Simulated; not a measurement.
# WS2: from a guess to a relaxed structure

Where does this trial cell of WS2 go when cell and atoms are let free?

Computed with an electronic-structure code (DFT PBE, scalar-relativistic, plane waves, PAW, unless a step's input says otherwise).

2 further runs of the same task are left out: 1 that didn't finish, 1 set aside as unsound or not needed.

### 1 The structure to begin with

It takes space group Fm-3m (No. 225, cubic). Conventional cell: a = 5.958 Å, b = 5.958 Å, c = 5.958 Å, α = 90.00°, β = 90.00°, γ = 90.00°. Around W (site symmetry m-3m) lie 8 S at 2.58 Å. Around S (site symmetry -43m) lie 4 W at 2.58 Å.

Structure file:

```
CELL_PARAMETERS angstrom
0.00000 2.97884 2.97884
2.97884 0.00000 2.97884
2.97884 2.97884 0.00000
ATOMIC_POSITIONS crystal
W 0.00000 0.00000 0.00000
S 0.25000 0.25000 0.25000
S 0.75000 0.75000 0.75000
```

Recipe of the guess: ordered vacancies on the cation sites of caesium chloride (Fm-3m, No. 225). Its size is a rough estimate.

### 2 A first look at the guess

input.yaml

```yaml
crystal:
  lattice:
    - [0.0, 2.97883871, 2.97883871]
    - [2.97883871, 0.0, 2.97883871]
    - [2.97883871, 2.97883871, 0.0]
  atoms:
    - { symbol: W, position: [0.0, 0.0, 0.0] }
    - { symbol: S, position: [0.25, 0.25, 0.25] }
    - { symbol: S, position: [0.75, 0.75, 0.75] }
basis:
  ecutwfc: 420
kpoints:
  mp_grid: { grid: [6, 6, 6] }
hamiltonian:
  xc: pbe
scf:
  occupations: { method: gaussian, width: 0.1 }
  lower_state_search: "off"
output:
  forces: true
  stress: true
  eigenvalues: true
```

The run is started by

```bash
$ dft run input.yaml --threads 1 --pin off --max-ram 2048MiB --backend cpu --events-out ev --progress --plain --runs-dir out
```

The log of the run, cut to the lines that bear on the results:

```text
Warning: RAYON_NUM_THREADS=1 ignored (pool sized by the plan → 1); use --threads N
[...]
Pseudopotentials: kind: paw
Pseudopotential: W, paw, valence charge 14, recommended cutoff 420 eV (normal), W.paw
Pseudopotential: S, paw, valence charge 6, recommended cutoff 420 eV (normal), S.paw
Functional definition: PBE
[...]
Crystal: 3 atoms, lattice volume = 52.865 Å³
Basis set: ecut = 420 eV, 1037 PW (Γ), exchange–correlation on 60×60×60 points (8 copies of the dense FFT grid, shifted against one another)
Bands: 17, of which v1, the nominal top of the filled ones, is band 13 counted from 1 (12 counted from 0)
Symmetry: 48 space group operations
Space group: Fm-3m (ITA 225), of the structure as read, at distance tolerance 3.8e-5 Å
k-points: 16 of 216
[...]
SCF iter   1: F=—  HF=-12188.861058 eV  |F-HF|=—  |Δ(HF+E_count)|=         —  Δρ=6.65e-3  dr2=1.51e-2  ethr=1.77e-3  ⟨swp⟩=5.3  Hψ=1489  notcnv=0
[...]
SCF iter   7: F=-12188.865147 eV  HF=-12188.865147 eV  |F-HF|=1.89e-9  |Δ(HF+E_count)|=   1.54e-8  Δρ=1.81e-6  dr2=1.14e-9  ethr=3.85e-10  ⟨swp⟩=4.8  Hψ=924  notcnv=0
[...]
SCF converged after 7 iterations
Free energy (F): -12188.865147 eV
[...]
E sigma→0 (E₀):  -12188.854580 eV
Entropy (-TS):   -0.021135 eV (-7.045 meV/atom)
Fermi energy:    11.993561 eV
[...]
--- Forces (eV/Å), atoms counted from 1 ---
  atom   1  W     -0.00000000     0.00000000     0.00000000
  atom   2  S      0.00000000     0.00000000    -0.00000000
  atom   3  S      0.00000000     0.00000000    -0.00000000
[...]
--- Stress (GPa, compression-positive) ---
       -5.998921      -0.000000       0.000000
        0.000000      -5.998921      -0.000000
        0.000000       0.000000      -5.998921
  P = ⅓ Tr σ = -5.9989 GPa (-59.989 kbar)
--- Band table (eV; the first three rows and the last of 16) ---
  k-point 0: bands = ["-62.3878", "-26.5931", "-26.5931", "-26.5931", "-3.5608", "0.9021", "5.8460", "5.8460", "5.8460", "11.0464", "11.0464", "11.1332", "11.1332", "11.1332", "16.5782", "16.5782", "16.5782"]
[...]
```

Run time: 1.1 s. Hardware: 1 thread of Arm Neoverse V2, shared host; peak memory 0.29 GiB.

From the probe: pressure -6.0 GPa, largest force 0.00 eV/Å, gap on this mesh none (metal). The relaxation goes to the converged mesh at once.

(Part 1 of 2 ends here.)
